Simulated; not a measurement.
## W started on a Zn site in wurtzite ZnO, 96 atoms, charge −1

The calculation used DFT, PBEsol, PAW, plane waves.

Command:

```sh
dft run in.yaml --threads 8 --pin off --max-ram 118750MiB --runs-dir r --events-out ev --progress --plain --backend cuda --devices 0, --max-vram 170GiB
```

The input less its lattice and atoms (starting moments on atoms near the defect: 1 μB in all):

```yaml
crystal:
  symmetry: { detect: false }
kpoints:
  mp_grid: { grid: [1, 1, 1], shift: [0.25, 0.25, 0.25] }
hamiltonian:
  xc: pbesol
total_charge: -1
magnetization:
  spin_polarized: true
  initial_magnetization: 1
  spin_locking: { lock_magnetization: hard }
scf:
  occupations: { method: fermi_dirac, width: 0.01 }
relax:
  f_tol: 0.03
  max_steps: 80
  escape_saddle: false
  adjacent_minimum: "off"
output:
  forces: true
  eigenvalues: true
  populations: true
  charged_corrections: { epsilon: 8.3 }
```

Start:

```
Zn O W
1.0
     9.68977    0.00000    0.00000
     0.00000   11.18878    0.00000
     0.00000    0.00000   10.42904
Zn O W
47 48 1
Cartesian
  1.6423 0.9292 2.6121
  1.6215 0.9106 7.7985
  0.0205 3.7127 2.6183
  9.6895 3.7498 7.8003
  4.8520 0.9349 2.6067
  4.8506 0.9333 7.8319
  3.2251 3.7447 2.6058
  3.2193 3.7527 7.7891
  1.6565 6.5307 2.5887
  1.6372 6.5218 7.8298
  0.0028 9.3237 2.5904
  9.6815 9.3182 7.8219
  8.0785 0.9383 2.6463
  8.0754 0.9300 7.8127
  6.4700 3.7498 2.6042
  6.4407 3.7038 7.8368
  4.8040 6.5666 2.5941
  4.8491 6.5523 7.7793
  3.2430 9.3322 2.6301
  3.2565 9.3413 7.8232
  8.0886 6.5132 2.6036
  8.0771 6.5120 7.8358
  6.4699 9.3324 2.5838
  6.4559 9.2970 7.7885
  9.6850 1.9002 5.1996
  9.6898 1.9279 10.4273
  3.2562 1.8801 5.2343
  3.2180 1.8925 0.0286
  1.6423 4.6583 5.1812
  1.5989 4.6670 10.4281
  9.6487 7.4854 5.2138
  9.6623 7.4818 10.3826
  6.4644 1.8217 5.2108
  6.4561 1.8432 10.4058
  4.8630 4.6529 0.0212
  3.2012 7.4338 5.2604
  3.2652 7.4649 0.0134
  1.5775 10.2457 5.2232
  1.6318 10.2399 10.4067
  8.0418 4.6535 5.1703
  8.0473 4.7053 10.4239
  6.4853 7.4932 5.1945
  6.4435 7.4916 0.0028
  4.8678 10.2170 5.2039
  4.8545 10.2427 0.0271
  8.0575 10.2424 5.2399
  8.0929 10.2469 10.4226
  9.6864 1.8617 1.9646
  9.6692 1.8881 7.1768
  3.2710 1.8498 1.9538
  3.2363 1.8444 7.1857
  1.6162 4.6453 2.0084
  1.6224 4.6841 7.1800
  0.0222 7.4699 1.9634
  0.0049 7.4463 7.1676
  6.4601 1.8876 1.9720
  6.4580 1.9010 7.1718
  4.8421 4.6702 2.0223
  4.8635 4.6523 7.1733
  3.2409 7.5027 1.9807
  3.2185 7.4660 7.1732
  1.5982 10.2340 1.9530
  1.5965 10.2751 7.2009
  8.0809 4.6379 1.9873
  8.1092 4.6955 7.2153
  6.4329 7.4693 1.9666
  6.4644 7.4386 7.1835
  4.8577 10.2264 1.9227
  4.8229 10.2336 7.2057
  8.0940 10.2521 1.9703
  8.0633 10.2125 7.2127
  1.6134 0.9183 4.6069
  1.5911 0.9496 9.8142
  9.6750 3.7259 4.5814
  9.6696 3.7316 9.8038
  4.8277 0.9308 4.5696
  4.8238 0.9377 9.7996
  3.2681 3.7277 4.5190
  3.2288 3.7396 9.7945
  1.5972 6.5536 4.5793
  1.6101 6.5293 9.7895
  0.0414 9.3481 4.5648
  0.0188 9.3024 9.7777
  8.0767 0.9455 4.6016
  8.0544 0.9547 9.7701
  6.4624 3.7525 4.5892
  6.4421 3.7200 9.8082
  4.8393 6.5286 4.5887
  4.8792 6.5231 9.7702
  3.2159 9.3227 4.5680
  3.2571 9.3411 9.7542
  8.1053 6.5456 4.5987
  8.0631 6.5303 9.8235
  6.4673 9.3770 4.5947
  6.4336 9.3288 9.8114
  4.8400 4.6746 5.2009
```

Steps:

```csv
step,energy less the first (eV),largest force component (eV/Å)
start,0.000,1.338
1,-0.658,0.862
2,-1.231,0.497
3,-1.288,0.187
4,-1.312,0.191
5,-1.357,0.161
6,-1.386,0.326
7,-1.406,0.527
8,-1.454,0.455
9,-1.558,0.479
10,-1.601,0.493
11,-1.649,0.172
12,-1.655,0.221
13,-1.660,0.110
14,-1.660,0.110
15,-1.662,0.008
```

End:

```xyz
96
Lattice="9.6898 0.0000 0.0000 0.0000 11.1888 0.0000 0.0000 0.0000 10.4290" Properties=species:S:1:pos:R:3 pbc="T T T"
Zn    1.5805    0.9248    2.5909
Zn    1.6354    0.9331    7.8185
Zn    9.5989    3.7415    2.5753
Zn    0.0757    3.7080    7.8804
Zn    4.8654    0.9859    2.5878
Zn    4.8368    0.8879    7.8828
Zn    3.1589    3.7151    2.4019
Zn    3.2816    3.7374    7.7726
Zn    1.5949    6.5494    2.5716
Zn    1.6183    6.5244    7.8267
Zn    9.6642    9.3332    2.5909
Zn    0.0268    9.3213    7.8240
Zn    8.0270    0.9829    2.5896
Zn    8.1403    0.8808    7.8915
Zn    6.2771    3.8507    2.7367
Zn    6.5542    3.6799    7.6906
Zn    4.8376    6.5696    2.4557
Zn    4.8616    6.5453    7.7754
Zn    3.2198    9.3674    2.5835
Zn    3.2307    9.3254    7.8314
Zn    8.0435    6.4958    2.5833
Zn    8.1090    6.5615    7.8700
Zn    6.4541    9.3603    2.5950
Zn    6.4731    9.3329    7.8226
Zn    9.6855    1.8554    5.2284
Zn    0.0123    1.8625    0.0225
Zn    3.2273    1.7488    5.2263
Zn    3.2230    1.8669   10.4030
Zn    1.5468    4.6924    5.2242
Zn    1.6149    4.6743   10.4116
Zn    0.0057    7.4665    5.2031
Zn    0.0018    7.4686    0.0109
Zn    6.4883    1.6876    5.3463
Zn    6.4649    1.9178    0.0074
Zn    4.8581    4.6701   10.2920
Zn    3.1605    7.5095    5.2348
Zn    3.2319    7.4712   10.4042
Zn    1.6095   10.2520    5.2056
Zn    1.6124   10.2603   10.4197
Zn    8.1986    4.7073    5.3196
Zn    8.0377    4.6477   10.4195
Zn    6.5435    7.5060    5.2249
Zn    6.4624    7.4803   10.4078
Zn    4.8451   10.2431    5.2175
Zn    4.8501   10.2645    0.0141
Zn    8.0958   10.2470    5.2123
Zn    8.0794   10.2598    0.0135
O     9.6718    1.8752    1.9910
O     0.0171    1.8642    7.1965
O     3.2024    1.8449    1.9603
O     3.2648    1.8716    7.1675
O     1.5356    4.6781    1.9679
O     1.6641    4.6594    7.1645
O     9.6524    7.4596    1.9842
O     0.0256    7.4645    7.1719
O     6.4419    1.9863    1.9947
O     6.4887    1.7269    7.3088
O     4.6865    4.7476    1.8047
O     4.8837    4.6958    6.9752
O     3.2040    7.4990    1.9622
O     3.2341    7.4579    7.1772
O     1.5907   10.2589    1.9636
O     1.6322   10.2633    7.1744
O     7.9614    4.6342    1.9752
O     8.2099    4.7104    7.2859
O     6.4555    7.4949    1.9663
O     6.4854    7.4564    7.1706
O     4.8416   10.2966    1.9872
O     4.8453   10.2359    7.1840
O     8.0600   10.2943    1.9856
O     8.0981   10.2331    7.1819
O     1.6113    0.9378    4.5692
O     1.6140    0.9358    9.7854
O     0.0068    3.7169    4.5621
O     9.6877    3.7305    9.8403
O     4.8634    0.9330    4.5771
O     4.8514    0.9453    9.8423
O     3.2816    3.7610    4.5048
O     3.2169    3.7305    9.7300
O     1.6273    6.5169    4.5550
O     1.6158    6.5356    9.7937
O     0.0083    9.3161    4.5663
O     9.6880    9.3259    9.7958
O     8.0854    0.9238    4.5726
O     8.0784    0.9433    9.8526
O     6.5240    3.6628    5.4554
O     6.4552    3.7385    9.6779
O     4.8205    6.4568    4.5563
O     4.8497    6.5580    9.7328
O     3.2378    9.3240    4.5624
O     3.2368    9.3380    9.7982
O     8.0788    6.5042    4.5716
O     8.0742    6.5318    9.8333
O     6.4592    9.3216    4.5730
O     6.4624    9.3414    9.7925
W     4.9136    4.5902    4.9252
```

Self-consistency was reached.

Time: 24 s of wall time on one NVIDIA GB200 with 8 processor threads, on a host shared with other runs; peak host memory 2.2 GiB.

How much energy did the relaxation gain, and which atom moved most?

1.66 eV in 15 steps, from a start with small random displacements; atom 86 (O) moved 0.87 Å, the median atom 0.05 Å (drift of the whole cell removed).

The moment started at 1 μB and ended at 1.0 μB; no other spin state is shown. The one k point has no symmetry partners, which can distort the end along one axis.
